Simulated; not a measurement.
## Charge transition levels of Bi started on a Ti site next to Bi started on a Ti site in rutile TiO2

Supercell of 72 atoms (a = 9.183 Å, b = 9.183 Å, c = 8.817 Å, α = 90.00°, β = 90.00°, γ = 90.00°), the single k point (¼, ¼, ¼) without its symmetry partners, the program with PAW and plane waves, without spin–orbit coupling. Each charge state was relaxed with PBEsol; other functionals are single points on PBEsol atoms; where several starts ran, each row takes the lowest. The valence top and gap of the host come from its small cell on a dense mesh, with the band extrema sought between the mesh points, lined up by the mean potential. Energies hold the monopole and alignment terms (assumed dielectric constant 100) and put the Fermi level at the host's valence top.

PBEsol (host gap 1.87 eV):

| charge | energy less that of q = +2 (eV) | moment (μB) | nearest atoms to the placed atom or the middle of the vacant sites (Å) |
| --- | --- | --- | --- |
| +2 | 0.000 | 0 (no spin) | O 2.05, O 2.05, O 2.06, O 2.06, O 2.06, O 2.06 |
| +1 | 1.299 | 1.0 | O 2.05, O 2.05, O 2.05, O 2.06, O 2.08, O 2.08 |
| 0 | 2.405 | 0 (no spin) | O 2.03, O 2.04, O 2.04, O 2.04, O 2.08, O 2.09 |

**Question.** Where do the PBEsol transition levels lie? A level (q/q′) is [E(q′) − E(q)]/(q − q′).

**Answer.** Among the charges computed, from the valence top: (+2/0) at 1.20 eV. The state +1 is never the lowest among those computed.

**Question.** With a host gap of 3.40 eV, estimate where HSE06 puts the levels of the charges +2, 0.

**Answer.** Among the charges computed, from the valence top: (+2/0) at 2.27 eV, across charges that are missing here (it is a level only if those are never the lowest).

HSE06 (host gap 3.40 eV):

| charge | energy less that of q = +2 (eV) | moment (μB) | nearest atoms to the placed atom or the middle of the vacant sites (Å) |
| --- | --- | --- | --- |
| +2 | 0.000 | 0 (no spin) | O 2.05, O 2.05, O 2.06, O 2.06, O 2.06, O 2.06 |
| 0 | 4.541 | 0 (no spin) | O 2.03, O 2.04, O 2.04, O 2.04, O 2.08, O 2.09 |

Each state relaxed from few starts and may have missed a lower structure; the structure can change with the charge, also beyond the atoms listed.

The alignment term reaches 0.56 eV here, and the levels are uncertain by a good part of that.

The Bi pair acts as a deep two-electron donor rather than a source of free carriers: (+2/0) lies in the upper half of the gap, well below the conduction band, at 1.20 eV in PBEsol and 2.27 eV in HSE06. In the +2 state both atoms are formally Bi(V) with an empty 6s shell. The electrons added on the way to neutral probably enter Bi 6s–O 2p antibonding states, which lie deeper than the Ti 3d states of the conduction band.

PBEsol's skipping of +1 fits the known tendency of Bi(IV) to disproportionate into Bi(III) and Bi(V), but the margin is too small to establish this. The oxygen shell of the listed Bi barely changes between +2 and neutral, whereas a localised 6s lone pair should lengthen its bonds clearly. This suggests that the pair sits mainly on the other Bi or is shared between the two. Whether the pair can also take up electrons as an acceptor, with both atoms as Bi(III), remains open without negative charge states.

Wall-clock times: PBEsol single point (6 runs, 2 to 72 atoms), 1.5 to 23 s each on 7 to 8 threads, plus one NVIDIA GB300 GPU for 3 of the runs; PBEsol relaxation (3 runs, 72 atoms), 6.4 to 26 s each on one NVIDIA GB200 or GB300 GPU, with 8 threads; HSE06 single point (8 runs, 2 to 72 atoms), 3.9 s to 15 min each on 7 to 8 threads, plus one NVIDIA GB200 or GB300 GPU for 5 of the runs. They ran on 7 to 8 threads of Arm Neoverse V2 (where recorded), plus one NVIDIA GB200 or GB300 GPU for 11 of the runs. Each time covers all that its run computed. Some machines were shared, so the times are rough. The program was a development build.
